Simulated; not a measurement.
This Y2Al3N5 structure is the end of a relaxation. The cell was found from a structure generator's guess, not taken from experiment.

Computed with DFT PBE, scalar-relativistic, plane waves, PAW. Cutoff 420 eV, Γ-centred mesh, Gaussian smearing, no spin polarisation.

```yaml
crystal:
  lattice:
    - [1.57140, 0.90725, 12.81355]
    - [-1.57140, 0.90725, 12.81355]
    - [0.00000, -1.81450, 12.81355]
  atoms:
    - { symbol: Y, position: [0.29463, 0.29463, 0.29463] }
    - { symbol: Y, position: [0.70537, 0.70537, 0.70537] }
    - { symbol: Al, position: [0.89381, 0.89381, 0.89381] }
    - { symbol: Al, position: [0.50000, 0.50000, 0.50000] }
    - { symbol: Al, position: [0.10619, 0.10619, 0.10619] }
    - { symbol: N, position: [0.58948, 0.58948, 0.58948] }
    - { symbol: N, position: [0.19679, 0.19679, 0.19679] }
    - { symbol: N, position: [0.80321, 0.80321, 0.80321] }
    - { symbol: N, position: [0.41052, 0.41052, 0.41052] }
    - { symbol: N, position: [0.00000, 0.00000, 0.00000] }
```

The zero of energy is the elements' standard structures at the same level (N₂ as a molecule); no fitted shifts are applied.

(1) Find its symmetry and describe it.

(2) What is its formation energy per atom?

(3) Is it a metal?

Results:

(1) R-3m (No. 166), with Y and Al ordered on rock salt sites. Conventional cell: a = 3.143 Å, c = 38.441 Å. Y has 6 N at 2.34–2.35 Å, 6 Y at 3.14 Å and 3 Al at 3.17 Å; Al on a site of symmetry 3m has 6 N at 2.13–2.16 Å, 3 Al at 2.95 Å, 6 Al at 3.14 Å and 3 Y at 3.17 Å; Al on a site of symmetry -3m has 6 N at 2.15 Å; N on a site of symmetry 3m is surrounded by 3 Al at 2.13 Å and 3 Y at 2.34 Å; 2 more sites not described.

(2) −1.126 eV/atom. It lies below the elements, which doesn't yet make it stable against other compounds or structures.

(3) No, the gap on the 12×12×12 mesh is 0.23 eV.

The last run used a 12×12×12 mesh for its 10-atom cell and Gaussian smearing of 0.01 eV. Kohn–Sham gaps at this level usually fall short of measured ones. Small gaps are read on the mesh alone, and bands can cross between its points. Symmetry constrained the relaxation, so the result can be a saddle point.

Wall times with 10 atoms in the input, where recorded: PBE single point, 2.3 s; PBE cell relaxation (2 runs), 28 to 55 s each. They ran on 4 threads of Arm Neoverse V1. Launch command: `dft run input.yaml --threads 4 --pin off --max-ram 8192MiB --backend cpu --events-out ev --progress --plain --runs-dir out`. This isn't a like-for-like benchmark. The hosts were shared, so the times are rough. The program was a development build.
